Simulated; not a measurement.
Computed with an electronic-structure code, DFT PBE, scalar-relativistic, plane waves, PAW. All cells share a 420 eV cutoff and Γ-centred k meshes spaced at most about 0.3 Å⁻¹ (about 0.25 or finer for metals, 2π included). No spin polarisation.

Energies over the elements count from the elements' standard structures at the same level (O₂ as a molecule), with no fitted energy shifts. The references include grey tin.

These are static total energies at zero pressure. Larger cells and other orderings weren't all tried, so the list isn't exhaustive. No dispersion correction is applied, so the spacing and binding between layers, chains or molecules are poorly described. These runs have no spin–orbit coupling, which can matter for Te. Kohn–Sham gaps at this level usually fall short of measured ones. The missing spin–orbit coupling can work the other way here. The reference form of Te is held partly by dispersion forces, which this level lacks.

A search for Sn3Te2O gave 9 distinct relaxed structures. Coordination counts O or Te atoms around Sn (for each partner element, those within 1.25 times its shortest distance or 1.15 times the sum of covalent radii, where it is the nearest in units of that sum or under 1.3; a plus sign parts groups by distance over the sum of covalent radii; a slash parts the counts of unlike sites). Cells relaxed within their symmetry can be saddle points.

**Question.** Which structure of Sn3Te2O came out lowest?

**Answer.** The one with space group P4/nmm (No. 129), reached from: a cell proposed by chemical analogy. It has a = 4.416 Å, c = 19.901 Å, 32.3 Å³/atom, a gap of 0.75 eV on the mesh. Sn on its first site has 5 Te at 3.03–3.13 Å and 1 Te at 3.46 Å; Sn on its second site is surrounded by 5 Te at 2.99–3.14 Å; Te on its first site is surrounded by 5 Sn at 2.99–3.13 Å and 1 Sn at 3.46 Å; O has 4 Sn at 2.39 Å and 4 O at 3.12 Å; 2 more sites not described. Its energy over the elements is −0.487 eV/atom. A negative formation energy is needed for stability but isn't enough: competing phases decide. An observed structure of this formula, if there is one, may be missing.

Space group P4/nmm:1 (No. 129). a = 4.416 Å, b = 4.416 Å, c = 19.901 Å, α = 90.00°, β = 90.00°, γ = 90.00°
| atom | site | symmetry | x | y | z |
| --- | --- | --- | --- | --- | --- |
| Sn | 2c | 4mm | 0.5000 | 0.0000 | 0.4068 |
| Sn | 2c | 4mm | 0.0000 | 0.5000 | 0.2691 |
| Sn | 2c | 4mm | 0.0000 | 0.5000 | 0.9538 |
| Te | 2c | 4mm | 0.0000 | 0.5000 | 0.4192 |
| Te | 2c | 4mm | 0.5000 | 0.0000 | 0.2545 |
| O | 2a | -4m2 | 0.5000 | 0.5000 | 0.0000 |

**Question.** How much higher is the P-3m1 structure with 26.4 Å³/atom and coordination Sn 3/6 (reached from: a cell proposed by chemical analogy)?

**Answer.** 137 meV/atom. It has no gap on its mesh.

**Question.** How much higher is the R-3m structure with 25.5 Å³/atom and coordination Sn 2+4 (reached from: Li2ZnCu3 type (R-3m))?

**Answer.** 0.39 eV/atom. It has no gap on its mesh. It holds Te–Te pairs (shortest 2.97 Å).

Some candidate types were left out of the draw beforehand, so a known form may be missing.
